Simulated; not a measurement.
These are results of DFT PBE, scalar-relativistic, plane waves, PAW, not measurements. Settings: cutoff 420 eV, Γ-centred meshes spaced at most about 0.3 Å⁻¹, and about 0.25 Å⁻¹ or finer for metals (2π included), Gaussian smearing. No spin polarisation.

Each guess is relaxed in cell and atoms at zero pressure, on a coarse mesh first where it starts far from rest and then on a converged one. The steps can't lower the symmetry of the start, but it can rise. Energies are static (0 K, no zero-point motion).

Two unrelaxed guesses for Cd3Te:

A.

Space group Cmmm (No. 65). a = 3.771 Å, b = 5.281 Å, c = 10.790 Å, α = 90.00°, β = 90.00°, γ = 90.00°
```csv
atom,site,symmetry,x,y,z
Cd,4l,mm2,0.5000,0.0000,0.7467
Cd,2d,mmm,0.0000,0.0000,0.5000
Te,2a,mmm,0.0000,0.0000,0.0000
```

B.

Space group Im-3m (No. 229). a = 6.008 Å, b = 6.008 Å, c = 6.008 Å, α = 90.00°, β = 90.00°, γ = 90.00°
```csv
atom,site,symmetry,x,y,z
Cd,6b,4/mm.m,0.5000,0.0000,0.0000
Te,2a,m-3m,0.0000,0.0000,0.0000
```

Task: Which guess leads to the lower structure, and by how much?

Result: B ends lower, by 16 meV/atom. A: Cmmm at 26.9 Å³/atom → Cmmm at 26.1 Å³/atom; B: Im-3m at 27.1 Å³/atom → Im-3m at 29.0 Å³/atom. Counting Cd atoms around Te (those within 1.25 times the shortest such distance or 1.15 times the sum of covalent radii, 1.27 where that leaves under three; a plus sign parts nearer from farther groups), the end of A has Te 4+4 and the end of B has Te 6. End of A. Conventional cell: a = 4.256 Å, b = 5.423 Å, c = 9.032 Å. Around Cd on a site of symmetry mm2 lie 2 Cd at 3.01 Å, 2 Te at 3.20 Å, 6 Cd at 3.44–3.45 Å and 2 Te at 3.62 Å; Cd on a site of symmetry mmm is surrounded by 4 Cd at 3.01 Å and 8 Cd at 3.44–3.45 Å; Te is surrounded by 4 Cd at 3.20 Å, 4 Te at 3.45 Å and 4 Cd at 3.62 Å. End of B. Conventional cell: a = 6.148 Å. Cd has 2 Te at 3.07 Å and 4 Cd at 3.07 Å; around Te lie 6 Cd at 3.07 Å.

Ends held by symmetry can be saddle points. Neither end is the lowest form computed: that has space group R-3c (No. 167) and lies 79 meV/atom below the better end. Even the lowest of the cells shown lies +0.05 eV/atom against the elements. For metals, differences of a few meV/atom aren't resolved. These runs have no spin–orbit coupling, which can matter for Te. Some candidate types were left out of the draw beforehand, so a known form may be missing.
